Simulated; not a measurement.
Cu Kα1 powder pattern (kinematic, no thermal factors).
2θ (°) (relative intensity): 24.16 (24), 24.72 (85), 27.57 (3), 34.84 (100), 43.53 (31), 49.49 (7), 50.40 (22), 50.70 (13), 56.08 (19), 56.92 (25), 68.00 (17), 68.99 (11), 73.56 (9), 74.28 (23), 77.78 (1), 79.91 (6), 83.11 (9), 84.98 (5), 89.54 (12)

The pattern is computed from a structure relaxed with DFT PBE, scalar-relativistic, plane waves, PAW. No spin polarisation. Its elements are Pb, S.

Q: Give the structure.

A: PbS.
Space group P6_3/mmc (No. 194). a = 4.155 Å, b = 4.155 Å, c = 7.361 Å, α = 90.00°, β = 90.00°, γ = 120.00°
| atom | site | symmetry | x | y | z |
| --- | --- | --- | --- | --- | --- |
| Pb | 2a | -3m. | 0.0000 | 0.0000 | 0.5000 |
| S | 2d | -6m2 | 0.6667 | 0.3333 | 0.2500 |

A pattern alone doesn't exclude other cells with like lines; this is the one computed.

The cell was found from a structure generator's guess, not taken from experiment.

Wall times with 4 atoms in the input, where recorded: PBE cell relaxation, 35 s; PBE single point, 52 s. They ran on one thread of Arm Neoverse V2. The times give a sense of scale, and aren't a controlled comparison. The hosts were shared, so the times are rough. The program was a development build.
